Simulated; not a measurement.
**PaC2 (CaC2-type structure)**

The computed numbers are results of PBEsol, scalar-relativistic (collinear spin) in a plane-wave PAW code at 420 eV, 12×12×12 k-mesh, Gaussian smearing of 0.05 eV. The datasets are the program's generated set soft_2.

```xyz
3
Lattice="-1.7861 1.7861 3.0397 1.7861 -1.7861 3.0397 1.7861 1.7861 -3.0397" Properties=species:S:1:pos:R:3 pbc="T T T"
Pa    0.0000    0.0000    0.0000
C     0.0000    0.0000    2.3580
C     0.0000    0.0000    3.7214
```

The cell came from substitution into a structure type; whether the compound takes it is for experiment to say.

Magnetic state: non-magnetic, site spin moments none.

Cell and atoms are those of this level's equilibrium.

The cell has space group I4/mmm (read at 0.01 Å). In it the stress is 0.01, 0.01, 0.02, 0.00, 0.00, 0.00 GPa and the largest force component 0.009 eV/Å. Each change below starts from this cell, without further relaxation. Stress is in GPa, positive in compression, in the order xx, yy, zz, yz, xz, xy; energies are counted from the cell above and are free energies with the smearing's entropy, which match forces and stress in a metal.

**Question.** What happens when atom 1 (Pa) is moved by 0.02 Å along z?

**Answer.** The energy changes by 3.4 meV per cell, and the force on it along the shift is -0.339 eV/Å (−F/u = 16.96 eV/Å²). Stress: 0.01, 0.01, 0.14, 0.00, 0.00, 0.00.
```tsv
atom	Fx (eV/Å)	Fy	Fz
Pa1	0.000	0.000	-0.339
C2	0.000	0.000	0.165
C3	0.000	0.000	0.174
```

**Question.** What stress follows from an engineering strain of -1 % in yz, atoms carried along?

**Answer.** 0.02, 0.01, 0.02, -0.07, 0.00, 0.00 GPa; the energy changes by -0.1 meV per cell.
| atom | Fx (eV/Å) | Fy | Fz |
| --- | --- | --- | --- |
| Pa1 | 0.000 | 0.000 | 0.000 |
| C2 | 0.000 | 0.027 | -0.008 |
| C3 | 0.000 | -0.027 | 0.008 |
The stress changes with the wrong sign for a stable crystal (a clamped-atom constant of about -7.0 GPa), so the cell is unstable against this strain on this mesh; in a metal a finer mesh can change the sign.

These numbers lack spin–orbit coupling. The run wasn't fully tested for a lower electronic state. The starting moments died out; a magnetic state reached from other starts isn't excluded.

Timing: 3 timed runs behind this (inputs of 3 atoms) took 12 to 22 s of wall time each, on 4 threads (processor not recorded). Launch command: `dft run input.yaml --threads 4 --pin off --max-ram 4096MiB --backend cpu --events-out ev --progress --plain --runs-dir out`. The program was a development build.
